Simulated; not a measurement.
Level of theory: DFT PBE, scalar-relativistic, plane waves, PAW. Cutoff 420 eV, Γ-centred meshes of about 0.25 Å⁻¹ or finer for metals and 0.3 Å⁻¹ for insulators (2π included), Gaussian smearing. No spin polarisation.

Temperature and zero-point effects are left out.

Compare these two cells of LaZr4O3, each relaxed at this level.

A.

Space group I4/mmm (No. 139). a = 3.388 Å, b = 3.388 Å, c = 22.918 Å, α = 90.00°, β = 90.00°, γ = 90.00°
```csv
atom,site,symmetry,x,y,z
La,2a,4/mmm,0.0000,0.0000,0.0000
Zr,4e,4mm,0.5000,0.5000,0.1127
Zr,4e,4mm,0.0000,0.0000,0.2067
O,2b,4/mmm,0.5000,0.5000,0.0000
O,4e,4mm,0.0000,0.0000,0.1088
```

B.

Space group P-3m1 (No. 164). a = 3.212 Å, b = 3.212 Å, c = 14.447 Å, α = 90.00°, β = 90.00°, γ = 120.00°
```
atom  site  symmetry       x       y       z
  La    1a      -3m. 0.0000  0.0000  0.0000
  Zr    2d       3m. 0.6667  0.3333  0.4004
  Zr    2d       3m. 0.6667  0.3333  0.7940
   O    2c       3m. 0.0000  0.0000  0.3090
   O    1b      -3m. 0.0000  0.0000  0.5000
```

Task: Which form is favoured at zero pressure, and by what margin per atom?

Result: A is lower, by 135 meV/atom. A has space group I4/mmm (No. 139), 16.4 Å³/atom and no gap on its mesh; B has space group P-3m1 (No. 164), 16.1 Å³/atom and no gap. Counting O atoms around La and Zr (those within 1.25 times the shortest such distance or 1.15 times the sum of covalent radii; a plus sign parts nearer from farther groups; the shortest distance is added where it is long for a bond; a slash parts the counts of unlike sites), A has La 6, Zr 1/5 and B has La 2+12 from 4.5 Å, Zr 3/6. Both come from trial cells of a structure search, whose lowest cell (P-3m1, 16.3 Å³/atom) lies 121 meV/atom below the lower of the two.

In I4/mmm, P-3m1 an odd number of electrons in the primitive cell allows no gap without spin; a larger cell or a magnetic state could open one. Trial moments fell under 0.15 μB along the way in I4/mmm and P-3m1; another start might hold them. Cells relaxed within their symmetry can be saddle points. Some candidate types were left out of the draw beforehand, so a known form may be missing.

The I4/mmm form is clearly preferred over B, and the likely reason is which metal holds the oxygen. The counted metal-oxygen contacts per formula unit are equal in the two cells, but in A La has six oxygen neighbours, while in B all the contacts go to Zr and La sits in a purely metallic layer. La is the more electropositive metal and binds oxygen very strongly, so leaving it unoxidised is costly. In B the large La atoms must also match the short in-plane repeat of the Zr-O slab, which probably adds compressive strain. B is slightly denser, so packing does not explain the order.

With so little oxygen, both forms keep valence electrons in metal-metal bonding states, largely Zr 4d, consistent with metallic character. The trigonal symmetry itself is not the handicap, since the lowest cell of the search shares B's space group. The ordering does not show that either form would resist separation into La2O3 and oxygen-containing Zr metal, a natural competitor given how readily Zr dissolves oxygen.

Wall time of the runs with 8 atoms in the input, where recorded: PBE single point (2 runs), 15 to 54 s each; PBE cell relaxation (3 runs), 44 s to 3.3 min each. They ran on one thread of Intel Xeon 6975P-C (Granite Rapids). Launch command: `dft run input.yaml --threads 1 --pin off --max-ram 2560MiB --backend cpu --events-out ev --progress --plain --runs-dir out`. This isn't a like-for-like benchmark. The hosts were shared, so the times are rough. The program was a development build.
